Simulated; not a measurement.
**¹⁷O NMR of the central transition in SiO2 under strain**

Cell: a structure deposited in the COD, relaxed with PBE at fixed cell and then changed (z compressed by 3 %, ions relaxed).

```yaml
crystal:
  lattice:
    - [4.77500, 0.00000, 0.00000]
    - [-2.38750, 4.13527, 0.00000]
    - [0.00000, 0.00000, 5.14546]
  atoms:
    - { symbol: Si, position: [0.45078, 0.00000, 0.83333] }
    - { symbol: Si, position: [0.00000, 0.45078, 0.16667] }
    - { symbol: Si, position: [0.54922, 0.54922, 0.50000] }
    - { symbol: O, position: [0.40117, 0.29490, 0.73917] }
    - { symbol: O, position: [0.29490, 0.40117, 0.26083] }
    - { symbol: O, position: [0.70510, 0.10628, 0.07251] }
    - { symbol: O, position: [0.59883, 0.89372, 0.59416] }
    - { symbol: O, position: [0.89372, 0.59883, 0.40584] }
    - { symbol: O, position: [0.10628, 0.70510, 0.92749] }
```

Sites (sets of like atoms) are named by element and the number of their first atom in this list.

The numbers come from a DFT calculation (PBE, plane waves and PAW, scalar-relativistic, 420 eV cutoff, Γ-centred 7×7×6 k-points, Fermi–Dirac smearing 0.02 eV).

¹⁷O has I = 5/2 and Q = -25.58 mb (Pyykkö 2018); at 18.8 T its Larmor frequency is ν₀ = 108.6 MHz. Only the quadrupole interaction is simulated: positions count from each site's isotropic chemical shift, and J coupling is left out, as are shift anisotropy and dipolar coupling, which fast spinning averages.

Q: What does the ¹⁷O spectrum (fast magic-angle spinning) show for each site?

A: 

```tsv
site	first shell	C_Q (MHz)	η	P_Q (MHz)	δ_QIS (ppm)	breadth (kHz)
O	2 Si at 1.61–1.62 Å, angle 133°	-5.26	0.39	5.39	-14.8	3.72
```

δ_QIS = −(ν_Q²/30ν₀²)[I(I+1) − 3/4](1 + η²/3) × 10⁶ ppm with ν_Q = 3|C_Q|/[2I(2I−1)]; it falls as 1/B₀² in ppm, and the breadth as 1/B₀ in kHz.

At O V_zz runs parallel to the line that joins its two neighbours (within 2°).

At this changed cell the PBE pressure is 9 GPa.

The run behind this (9 atoms in its input) needed 7.8 s of wall time on 4 threads of Intel Xeon Platinum 8488C (Sapphire Rapids), with a peak memory of 0.52 GiB. The command was `dft run input.yaml --threads 4 --pin off --max-ram 8192MiB --backend cpu --events-out ev --progress --plain --runs-dir out`. The host was shared, so the time is rough. The program was a development build.
